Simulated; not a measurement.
KH in the CsCl-type structure, relaxed with r2SCAN: 4 runs in a plane-wave code, each a calculation of independent-particle optics. The symmetry is Pm-3m (No. 221, cubic); a = 3.364 Å in the conventional setting, 19.04 Å³ an atom. K is surrounded by 8 H at 2.91 Å; H is surrounded by 8 K at 2.91 Å. These are computed values for a spin-unpolarised cell that may be hypothetical; none is a measurement.

```yaml
crystal:
  lattice:
    - [3.36441, 0.00000, 0.00000]
    - [0.00000, 3.36441, 0.00000]
    - [0.00000, 0.00000, 3.36441]
  atoms:
    - { symbol: K, position: [0.00000, 0.00000, 0.00000] }
    - { symbol: H, position: [0.50000, 0.50000, 0.50000] }
```

On meshes this coarse, single peaks can be features of the mesh. No local fields, no excitons; the zone sum runs over the cells of the mesh, and ε∞ includes the bands left out of the spectrum. Up to four peaks are listed, those above 15 % of the tallest and inside the complete range; the four can differ from row to row. Rows marked drawn have settings drawn at random (some not listed).

| functional | k mesh | broadening (eV) | scissors (eV) | range (eV) | settings | direct gap on the mesh before scissors (eV) | ε∞ xx | ε∞ yy | ε∞ zz | complete up to (eV) | tallest peaks of mean ε₂ (eV) |
| --- | --- | --- | --- | --- | --- | --- | --- | --- | --- | --- | --- |
| PBE | 6×6×6 | 0.1 | 0.00 | 0–15 | chosen | 3.65 | 3.20 | 3.20 | 3.20 | 15.0 | 5.75 7.45 8.80 9.45 |
| r2SCAN | 6×6×6 | 0.1 | 0.00 | 0–15 | chosen | 4.15 | 2.92 | 2.92 | 2.92 | 15.0 | 6.05 6.35 8.00 10.10 |
| PBE | 6×6×6 | 0.1 | 1.07 (to HSE06) | 0–15 | chosen | 3.65 | 2.91 | 2.91 | 2.91 | 15.0 | 6.85 8.50 9.85 10.50 |
| r2SCAN | 8×8×8 | 0.15 | 1.50 | 0–10 | drawn | 4.15 | 2.61 | 2.61 | 2.61 | 10.0 | 7.80 9.40 |

The fundamental gap is indirect (2.25 eV with PBE on 6×6×6); the table holds the direct one.

Timing: 4 timed runs behind this (inputs of 2 atoms) took 1.7 to 4.4 s of wall time each, on 4 threads of Arm Neoverse V1. Launch command: `dft run input.yaml --threads 4 --pin off --max-ram 3686MiB --backend cpu --events-out ev --progress --plain --runs-dir out`. The hosts were shared, so the times are rough. The program was a development build.
